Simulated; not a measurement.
**Zr2BeS4: start and end of a relaxation**

A trial structure of Zr2BeS4 was built thus: species swapped into a database cell of Li2CuF4 (Cmmm, No. 65), with Zr on the Li sites, Be on the Cu sites and S on the F sites. The dimensions are guesses.

start:

Space group Cmmm (No. 65). a = 7.105 Å, b = 9.620 Å, c = 3.702 Å, α = 90.00°, β = 90.00°, γ = 90.00°
| atom | site | symmetry | x | y | z |
| --- | --- | --- | --- | --- | --- |
| Zr | 4f | ..2/m | 0.2500 | 0.7500 | 0.5000 |
| Be | 2a | mmm | 0.0000 | 0.0000 | 0.0000 |
| S | 4i | m2m | 0.5000 | 0.7365 | 0.0000 |
| S | 4h | 2mm | 0.2307 | 0.0000 | 0.5000 |

Theory: DFT PBE, scalar-relativistic, plane waves, PAW. Cutoff 420 eV, Gaussian smearing, Γ-centred meshes. Cell and atoms relax first on a coarse mesh, the cell is then made exact in the group found at 0.06 to 0.08 Å, and last on a converged mesh; the steps can't lower the symmetry of their start. No spin polarisation.

end:

Space group Cmmm (No. 65). a = 7.537 Å, b = 10.155 Å, c = 3.473 Å, α = 90.00°, β = 90.00°, γ = 90.00°
```csv
atom,site,symmetry,x,y,z
Zr,4f,..2/m,0.2500,0.7500,0.5000
Be,2a,mmm,0.0000,0.0000,0.0000
S,4i,m2m,0.5000,0.7683,0.0000
S,4h,2mm,0.2013,0.0000,0.5000
```

The symmetry stays Cmmm (No. 65). The volume per atom grows by 5.0 %, from 18.1 to 19.0 Å³. The shortest distance goes from 2.27 Å (Be–S) to 2.31 Å (Be–S).

```yaml
Volume_per_atom: 18.99 Å³
Density: 3.99 g/cm³
Formation_energy: −1.21 eV/atom
Gap_on_the_6×6×10_mesh_of_the_7-atom_cell: 0 eV (a metal)
```

The zero of energy is the elements' standard structures at the same level; no fitted shifts are applied.

The last run used Gaussian smearing of 0.10 eV. The reference form of S is held partly by dispersion forces, which this level lacks. Symmetry constrained the relaxation, so the result can be a saddle point. Another cell of the same search, in Pm, lies 124 meV/atom lower, so this cell isn't the stable form at this level.

Wall time of the runs with 7 atoms in the input, where recorded: PBE single point, 35 s; PBE cell relaxation (3 runs), 19 s to 6.3 min each. They ran on one thread of Arm Neoverse V1. Launch command: `dft run input.yaml --threads 1 --pin off --max-ram 2560MiB --backend cpu --events-out ev --progress --plain --runs-dir out`. This isn't a like-for-like benchmark. The hosts were shared with other jobs. The program was a development build.
